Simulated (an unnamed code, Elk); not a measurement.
## Core-level binding energy of Ta in elemental Ta

```xyz
2
Lattice="3.3214 0.0000 0.0000 0.0000 3.3214 0.0000 0.0000 0.0000 3.3214" Properties=species:S:1:pos:R:3 pbc="T T T"
Ta    0.0000    0.0000    0.0000
Ta    1.6607    1.6607    1.6607
```

The cell is held at a set volume and isn't relaxed, so it needn't be at zero pressure.

Computed with Elk 11.2.3 (with local patches); functional PBE, scalar-relativistic. Settings: a Γ-centred 8×8×8 k mesh, Fermi–Dirac smearing of 0.082 eV, R·Kmax = 7, lmax = 8, sphere radii Ta 2.58 bohr, no spin polarisation. Methods: all-electron APW+lo with Dirac cores.

Spin–orbit coupling is left out of the bands (the Dirac cores keep it), which matters for the heavy atoms. Elk's basis wasn't converged run by run.

Part or all of an electron is taken from a core state of atom 1 (Ta) and put into the lowest empty bands, so the cell stays neutral. The hole repeats at 3.3 Å and is shared by both spins, which makes its energy higher than that of a spin-polarised hole, most of all for deep s shells.

```json
{"hole": "0.50 in 2p3/2", "ground-state level below the Fermi level (eV)": "9762.87", "ΔE per electron (eV)": "9813.66", "level below the new Fermi level (eV)": "9865.67", "valence charge drawn into the sphere (e)": "?"}
{"hole": "1.00 in 2p3/2", "ground-state level below the Fermi level (eV)": "9762.87", "ΔE per electron (eV)": "9865.13", "level below the new Fermi level (eV)": "9968.82", "valence charge drawn into the sphere (e)": "?"}
```

Task: Fill in "valence charge drawn into the sphere (e)" for the row "0.50 in 2p3/2".

Result: 0.521.

Task: Fill in "valence charge drawn into the sphere (e)" for the row "1.00 in 2p3/2".

Result: 1.067.

Task: Which two entries should agree by Slater's transition-state argument, and do they?

Result: The level at half a hole and the energy of the whole hole: 9865.67 against 9865.13 eV, a difference of 0.54 eV. The whole hole costs 102.3 eV more than the depth of the ground-state level.

Task: What does the unnamed code give on PAW files with a hole dataset, in the same cell and mesh (cutoff 420 eV, files made under PBE, valence with spin)?

Result: 2p 10288.33 eV. For p, d and f shells these are weighted means of the spin–orbit lines, which lie above the line of higher j. The two programs treat the hole's spin and the core's relativity in different ways, so their absolute values needn't agree.

Task: Replace the atom by W (the equivalent core). How alike is the screening?

Result: The sphere gains 1.050 e over the ground state, against 1.067 e of valence charge with the whole hole.

The d density of states in the atom's sphere (states/eV, from each run's Fermi level), which dipole absorption from the hole's shell reaches:

```
E (eV)  ground state  whole hole    Z+1
  -1.0         0.942       1.103  1.109
  -0.5         0.888       1.236  1.226
   0.0         0.866       0.658  0.669
   0.5         0.467       0.341  0.339
   1.0         0.197       0.238  0.243
   1.5         0.195       0.298  0.299
   2.0         0.333       0.553  0.552
   2.5         0.530       0.918  0.912
   3.0         0.742       1.235  1.244
   3.5         0.893       1.810  1.855
   4.0         0.857       0.949  0.974
   4.5         1.297       0.422  0.429
   5.0         1.507       0.355  0.365
   5.5         0.616       0.287  0.293
   6.0         0.400       0.241  0.248
   6.5         0.338       0.239  0.250
   7.0         0.258       0.234  0.247
   7.5         0.277       0.203  0.212
   8.0         0.278       0.179  0.182
   8.5         0.236       0.136  0.129
   9.0         0.187       0.051  0.051
   9.5         0.075       0.095  0.119
```

Wall time with 2 atoms in the input: unnamed code, 3.1 s, on one thread of Intel Xeon 6975P-C (Granite Rapids). Time covers all that its run computed. The hosts were shared, so the times are rough. The unnamed code was a development build.
